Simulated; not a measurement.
input.yaml

```yaml
crystal:
  lattice:
    - [-2.2438589898, 2.2438589898, 1.2251470084]
    - [2.2438589898, -2.2438589898, 1.2251470084]
    - [2.2438589898, 2.2438589898, -1.2251470084]
  atoms:
    - { symbol: Mn, position: [0.0, 0.0, 0.0], spin: 3.0 }
    - { symbol: Mn, position: [0.75, 0.25, 0.5], spin: 3.0 }
hamiltonian:
  xc: pbesol
  pseudopotentials:
    kind: paw
    paw:
      Mn: "pseudopotentials/Mn.paw"
basis:
  ecutwfc: 420
  fft_grid_basis: typed
kpoints:
  mp_grid: { grid: [14, 14, 10], shift: [0, 0, 0] }
magnetization:
  spin_polarized: true
scf:
  occupations: { method: fermi_dirac, width: 0.05 }
relax:
  max_steps: 60
  f_tol: 0.01
  cell: {}
output:
  write_density: true
  write_potential: true
  elf: true
  volumetric_format: npy
```

Terminal output

```
Warning: the record states the generating functional pbe (its physics header spells it `PBE`), which answers neither for hamiltonian.xc's functional nor for the pbesol family's — results may be inconsistent (PPs are generated against a specific XC)
Warning: crystal.symmetry: narrowed to the stabiliser of the k-point mesh — unitary ops 16 → 4; excluded 12 operations that carry a point of the 14×14×10 mesh (shift [0, 0, 0]) off the mesh (the run samples exactly the mesh kpoints.mp_grid names, as under crystal.symmetry.detect: false, and its converged state has the mesh's symmetry, not the crystal's; ε∞, the Born charges and the force constants of a linear response (`dielectric:` by the response, `phonons.method: dfpt`) are averaged over those of the crystal's operations that the state keeps within a tolerance, where `mesh_tensors`, `unaveraged_element` or `gamma_mean_max_change_ev_ang2` stands beside them; a row that `dielectric.field_direction` solves alone is averaged likewise, with nothing beside; a Γ-centred mesh of equal divisions is mapped onto itself by every operation and keeps the whole group, as does a half-shifted one under kpoints.further_shifts: images)
Engine: dft, aarch64-unknown-linux-gnu
Pseudopotentials: kind: paw
Pseudopotential: Mn, paw, valence charge 15, recommended cutoff 420 eV (normal) 
Functional definition: PBEsol
  exchange = pbesol_x
  correlation = pbesol_c
Crystal: 2 atoms, lattice volume = 24.674 Å³
Basis set: ecut = 420 eV, 485 PW (Γ), exchange–correlation on 48×48×48 points (8 copies of the dense FFT grid, shifted against one another)
Bands: 22, of which v1, the nominal top of the filled ones, is band 15 counted from 1 (14 counted from 0)
Symmetry: 4 space group operations
k-points: 534 of 1960
Non-local potential: Mn, projectors of the file, l = 0: 3, l = 1: 2, l = 2: 3, l = 3: 1
PAW form: soft (Blöchl's): semilocal exchange-correlation on the pseudo side does not see the compensation charge
PAW frozen core: Mn, regenerated for the run's functional, and the local potential with it (the file was generated under x = pbe(κ = 0.804, μ = 0.2195149727645171), c = pbe(β = 0.06672455060314922))
PAW one-centre angular grid: Mn, 590 points (default); XC on 64 Gauss nodes
Initial density: superposition of atomic densities (chi_scale 0.1, normalization cell)
Starting moments: Σ|m| = 6 μB on 2 of 2 sites
Initial wavefunctions: pseudopotential atomic-orbital guess
Functional: x = pbesol(κ = 0.804, μ = 0.12345679012345678), c = pbesol(β = 0.046)
SCF iter   1: F=—  HF=-7734.468788 eV  |F-HF|=—  |Δ(HF+E_count)|=         —  Δρ=9.60e-2 (↑9.60e-2 ↓3.47e-2)  dr2=1.86e0  dr2_m=5.99e-1  M=4.785 μB ∫|m|=4.810 μB  β_m=0.30  ethr=3.10e-3  ⟨swp⟩=3.4  Hψ=82941  notcnv=0
Mixer restart at iter 1: flushing history
SCF iter   2: F=—  HF=-7734.040006 eV  |F-HF|=—  |Δ(HF+E_count)|=   4.29e-1  Δρ=4.64e-2 (↑4.64e-2 ↓2.82e-2)  dr2=2.35e-1  dr2_m=2.64e-1  M=4.747 μB ∫|m|=4.780 μB  β_m=0.42  ethr=3.10e-3  ⟨swp⟩=2.9  Hψ=42891  notcnv=0  defer=1155
SCF iter   3: F=—  HF=-7736.271353 eV  |F-HF|=—  |Δ(HF+E_count)|=         —  Δρ=1.81e-1 (↑1.81e-1 ↓1.36e-1)  dr2=5.34e-1  dr2_m=5.59e0  M=1.998 μB ∫|m|=2.039 μB  β_m=1.00  ethr=7.83e-4  ⟨swp⟩=2.0  Hψ=30204  notcnv=0  defer=1155
Mixer restart at iter 3: flushing history
SCF iter   4: F=—  HF=-7737.590315 eV  |F-HF|=—  |Δ(HF+E_count)|=    1.32e0  Δρ=1.69e-1 (↑1.69e-1 ↓3.16e-2)  dr2=5.48e0  dr2_m=1.51e0  M=3.378 μB ∫|m|=3.420 μB  β_m=0.42  ethr=1.67e-4  ⟨swp⟩=4.0  Hψ=64330  notcnv=0  defer=1150
SCF iter   5: F=—  HF=-7736.624357 eV  |F-HF|=—  |Δ(HF+E_count)|=   9.66e-1  Δρ=9.07e-2 (↑9.07e-2 ↓1.77e-2)  dr2=1.21e0  dr2_m=5.13e-1  M=1.777 μB ∫|m|=1.817 μB  β_m=0.35  ethr=1.67e-4  ⟨swp⟩=4.1  Hψ=73086  notcnv=0  defer=966
SCF iter   6: F=—  HF=-7736.029548 eV  |F-HF|=—  |Δ(HF+E_count)|=   5.95e-1  Δρ=7.15e-3 (↑7.15e-3 ↓3.29e-3)  dr2=8.26e-3  dr2_m=4.68e-3  M=2.459 μB ∫|m|=2.494 μB  β_m=0.52  ethr=1.67e-4  ⟨swp⟩=3.0  Hψ=60155  notcnv=0  defer=820
...
basis re-selected at this cell: Δ(F+E_penalty+E_count) = -8.270e-5 eV, ΔP = +0.008 GPa vs the last step (what re-selecting the basis moved, of the pressure what is left beyond the Pulay correction that the steps carried, after the strain that the cell walked since its last selection, with what the two solves' SCF thresholds leave and, on support functions, any second-order correction that the steps lacked; it is no measure of the basis error at this ecutwfc). This SCF's stress stands 4.72e-2 GPa from its target on what of the cell is left free (relax.cell.stress_tol is 5.00e-2 GPa) and its largest allowed force component is 2.73e-3 eV/Å (relax.f_tol is 1.00e-2 eV/Å): within both
SCF converged after 9 iterations
Magnetization: 0.0000 μB (15.0000 up, 15.0000 down)
Absolute magnetization: 0.0000 μB (∫|ρ↑−ρ↓|, with the PAW one-centre terms)
Spin contamination: 0.0000 ħ² per cell (⟨S²⟩ above its minimum at these occupations)
Per-site moments (μB) at R_I (Å): [(5.953897671862098e-7, 0.967002974365747), (5.953897673963076e-7, 0.967002974365747)]
Free energy (F): -7737.302342 eV
Harris-Foulkes:  -7737.302342 eV  (|F-HF|=0.00e0)
Internal energy: -7737.272646 eV  (E = F + TS)
E sigma→0 (E₀):  -7737.287494 eV
Entropy (-TS):   -0.029696 eV (-14.848 meV/atom)
Fermi energy:    21.049418 eV
--- Per-component energies (eV) ---
  E_band       = -297.543570
  E_kinetic    = 619.640991
  E_local      = -3077.222023  (includes V_loc(G=0)·N_el)
  E_nonlocal   = 475.660856
  E_hartree    = 1282.518205
  E_xc         = -231.181564
  E_vxc        = -297.445877  (∫ρ·V_xc dr)
  E_paw        = -2532.961532  (= ΣΔE_a)
  E_vpaw       = -583.213950  (= ΣTr[D̂ρ^β])
  E_aug_tail   = -0.000019  (compensation charges beyond the density's cutoff)
  E_ewald      = -4274.066859
  E_core_change = 0.339301  (= ΣΔE_core)
  E_smearing   = -0.029696  (= −TS)
  E_closure    = 0.000000  (closes the sum)
  Σ components = -7737.302342   (vs F -7737.302342, Δ=0.00e0)
--- Forces (eV/Å), atoms counted from 1 ---
  atom   1  Mn     0.00273072    -0.00273072     0.00000000
  atom   2  Mn    -0.00273072     0.00273072    -0.00000000
  max |Σ_I F_I| component: 0.00e0 eV/Å
--- Stress (GPa, compression-positive) ---
       -0.002647      -0.006901      -0.025988
       -0.006901      -0.002647      -0.025988
       -0.025988      -0.025988      -0.011408
  P = ⅓ Tr σ = -0.0056 GPa (-0.056 kbar)
--- Band table (eV; the first three rows and the last of 1068) ---
  k-point 0 ↑: bands = ["-58.2145", "-58.0021", "-27.5024", "-26.7312", "-26.6229", "-26.6172", "-26.5265", "-26.5219", "12.3426", "16.1703", "18.9904", "19.0437", "20.0190", "20.4869", "20.5677", "20.5731", "21.6086", "21.6218", "21.6711", "22.8594", "30.5038", "40.1585"]
  k-point 1 ↑: bands = ["-58.2017", "-57.9996", "-27.4741", "-26.7751", "-26.6442", "-26.6244", "-26.5814", "-26.5268", "12.6879", "16.4344", "18.8465", "18.8756", "19.8495", "20.5585", "20.5681", "20.7476", "20.7481", "21.6368", "21.7037", "24.2125", "30.4858", "38.6201"]
  k-point 2 ↑: bands = ["-58.1667", "-57.9944", "-27.3939", "-26.8880", "-26.7254", "-26.6992", "-26.6424", "-26.5474", "13.6578", "17.1136", "18.3881", "18.5573", "19.4133", "19.4147", "20.9153", "21.2114", "21.2204", "21.6558", "21.7648", "26.2860", "30.4538", "35.4620"]
  k-point 533 ↓: bands = ["-58.0275", "-58.0275", "-27.3783", "-27.3783", "-26.7101", "-26.7101", "-26.6989", "-26.6989", "16.0507", "16.0507", "17.8266", "17.8266", "21.2913", "21.2913", "21.8293", "21.8293", "22.6036", "22.6036", "22.9558", "22.9558", "30.7543", "30.7543"]
--- Relaxed structure (20 steps of the walk, 17 accepted, 2 SCFs on fresh bases) ---
  F+E_penalty+E_count = -7737.30234186 eV   max|allowed force component| = 2.731e-3 eV/Å   (the final SCF, on the basis selected at the relaxed cell)
  cell:  # Å, volume = 20.9085 Å³
    - [-2.7904431554157725, 2.79122441746527, 1.181732934333443]
    - [2.79122441746527, -2.7904431554157725, 1.181732934333443]
    - [1.584538989754793, 1.584538989754793, -1.1803020514588696]
  atoms:
    - { symbol: Mn, position: [8.765011879961807e-5, -8.765011879961792e-5, 1.6263025962538383e-19] }
    - { symbol: Mn, position: [0.7499123498812006, 0.2500876501187995, 0.5000000000000002] }
```

Timing: the PBEsol relaxation behind this (2 atoms in its input) needed 9.3 min of wall time on 2 threads (processor not recorded). The program was a development build.
